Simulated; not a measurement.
Theory: DFT PBE, scalar-relativistic, plane waves, PAW. Cutoff 420 eV, Γ-centred meshes of about 0.25 Å⁻¹ or finer for metals and 0.3 Å⁻¹ for insulators (2π included), Gaussian smearing. No spin polarisation.

All energies are static (0 K, no zero-point motion).

Two relaxed structures of Zr2Si4GePd:

A.

Space group P4/mmm (No. 123). a = 4.887 Å, b = 4.887 Å, c = 5.615 Å, α = 90.00°, β = 90.00°, γ = 90.00°
| atom | site | symmetry | x | y | z |
| --- | --- | --- | --- | --- | --- |
| Zr | 1d | 4/mmm | 0.5000 | 0.5000 | 0.5000 |
| Zr | 1b | 4/mmm | 0.0000 | 0.0000 | 0.5000 |
| Si | 4i | 2mm. | 0.0000 | 0.5000 | 0.2188 |
| Ge | 1c | 4/mmm | 0.5000 | 0.5000 | 0.0000 |
| Pd | 1a | 4/mmm | 0.0000 | 0.0000 | 0.0000 |

B.

Space group Pmmn:1 (No. 59). a = 3.654 Å, b = 3.875 Å, c = 19.547 Å, α = 90.00°, β = 90.00°, γ = 90.00°
```json
{"atom": "Zr", "site": "2b", "symmetry": "mm2", "x": "0.5000", "y": "0.0000", "z": "0.1590"}
{"atom": "Zr", "site": "2a", "symmetry": "mm2", "x": "0.0000", "y": "0.0000", "z": "0.6870"}
{"atom": "Si", "site": "2a", "symmetry": "mm2", "x": "0.0000", "y": "0.0000", "z": "0.0039"}
{"atom": "Si", "site": "2b", "symmetry": "mm2", "x": "0.0000", "y": "0.5000", "z": "0.2011"}
{"atom": "Si", "site": "2b", "symmetry": "mm2", "x": "0.5000", "y": "0.0000", "z": "0.5211"}
{"atom": "Si", "site": "2a", "symmetry": "mm2", "x": "0.0000", "y": "0.0000", "z": "0.2680"}
{"atom": "Ge", "site": "2a", "symmetry": "mm2", "x": "0.0000", "y": "0.0000", "z": "0.3930"}
{"atom": "Pd", "site": "2b", "symmetry": "mm2", "x": "0.5000", "y": "0.0000", "z": "0.9205"}
```

Question: Which is lower in energy, and by how much?

Answer: B is lower, by 144 meV/atom. A has space group P4/mmm (No. 123), 16.8 Å³/atom and no gap on its mesh; B has space group Pmmn (No. 59), 17.3 Å³/atom and no gap. Counting Pd, Si or Zr atoms around Ge (for each partner element, those within 1.25 times its shortest distance or 1.15 times the sum of covalent radii, where it is the nearest in units of that sum or under 1.3; a plus sign parts groups by distance over the sum of covalent radii), A has Ge 2+8 and B has Ge 7. A holds Si–Si pairs (shortest 2.46 Å); B holds Si–Si chains (shortest 2.34 Å). The lower one is the more open, so pressure narrows the difference. In A, Zr on its first site has 2 Ge at 2.81 Å, 8 Si at 2.91 Å and 4 Zr at 3.46 Å; Si is surrounded by 1 Si at 2.46 Å, 2 Ge at 2.73 Å, 2 Pd at 2.73 Å and 4 Zr at 2.91 Å; Ge has 8 Si at 2.73 Å, 2 Zr at 2.81 Å and 4 Pd at 3.46 Å; around Pd lie 8 Si at 2.73 Å, 2 Zr at 2.81 Å and 4 Ge at 3.46 Å; 1 more site not described. In B, around Zr on its first site lie 6 Si at 2.79–2.81 Å and 4 Pd at 3.08 Å; around Si on its first site lie 4 Pd at 2.44–2.45 Å and 4 Si at 2.67 Å; Ge is surrounded by 3 Si at 2.44–2.56 Å, 4 Zr at 3.09 Å and 2 Si at 3.10 Å; Pd has 5 Si at 2.38–2.45 Å and 4 Zr at 3.08 Å; 4 more sites not described. Both come from trial cells of a structure search, whose lowest cell (P2_1/m, 18.3 Å³/atom) lies 50 meV/atom below the lower of the two.

Trial moments fell under 0.15 μB along the way in P4/mmm and Pmmn; another start might hold them. With atoms moved at random, B (by 50 meV/atom) fell into a lower structure. A had no clear such test and can be a saddle point. Some structure types and database cells were kept out of the candidates from the start, so a known form may be missing.

Wall times with 8 to 16 atoms in the input, where recorded: PBE single point (2 runs), 19 to 61 s each; PBE cell relaxation (2 runs), 49 s to 6.4 min each. They ran on one thread of Intel Xeon Platinum 8488C (Sapphire Rapids). Launch command: `dft run input.yaml --threads 1 --pin off --max-ram 2560MiB --backend cpu --events-out ev --progress --plain --runs-dir out`. The times give a sense of scale, and aren't a controlled comparison. The hosts were shared, and the program was a development build.
